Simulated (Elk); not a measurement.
# Turning relativity up and down in Cd (bcc type)

```
Cd
1.0
    -1.79438    1.79438    1.79438
     1.79438   -1.79438    1.79438
     1.79438    1.79438   -1.79438
Cd
1
Direct
  0.00000 0.00000 0.00000
```

The cell is a prototype at a set volume, not relaxed; it needn't be the stable phase.

Level of theory: DFT with PBE, scalar-relativistic, in Elk 11.2.3 (with local patches); a Γ-centred 15×15×15 k mesh, Fermi–Dirac smearing of 0.082 eV, R·Kmax = 7.5, lmax = 8, sphere radii Cd 2.60 bohr, no spin polarisation. all-electron APW+lo with Dirac cores.

Elk's basis wasn't converged run by run.

The speed of light is multiplied by the factor in the first column at a fixed cell: 100 is the non-relativistic limit, and factors under 1 make relativity stronger than in nature. Core levels are depths below the Fermi level (valence top where gapped); d and s states are counted within 12 eV under the Fermi level.

```
c/c0  N(EF), interpolated DOS (states/eV/atom)  Cd 4s (eV)  Cd 3p splitting (eV)  centre of filled d (eV)  filled s in the sphere (e)  sphere electrons − Z, Cd
   1                                      0.39       102.9                 34.38                    -8.69                        0.64                         ?
 1.5                                      0.37        98.4                 14.58                    -9.27                        0.56                    -1.431
   2                                      0.37        96.9                  8.07                        ?                        0.54                    -1.438
   5                                      0.36        95.4                  1.27                    -9.67                        0.52                    -1.445
 100                                         ?        95.1                  0.00                    -9.71                        0.51                    -1.447
```

(1) Give the missing entry: row "1", column "sphere electrons − Z, Cd".

(2) Give the missing entry: row "100", column "N(EF), interpolated DOS (states/eV/atom)".

(3) Give the missing entry: row "2", column "centre of filled d (eV)".

Answers

(1) -1.405.

(2) 0.35.

(3) -9.46.

Cost: 5 timed runs behind this needed 16 to 17 s of wall time each (median 16 s), on one thread of Arm Neoverse V1. Launch command: `OMP_NUM_THREADS=1 elk`. The hosts were shared, so the times are rough.
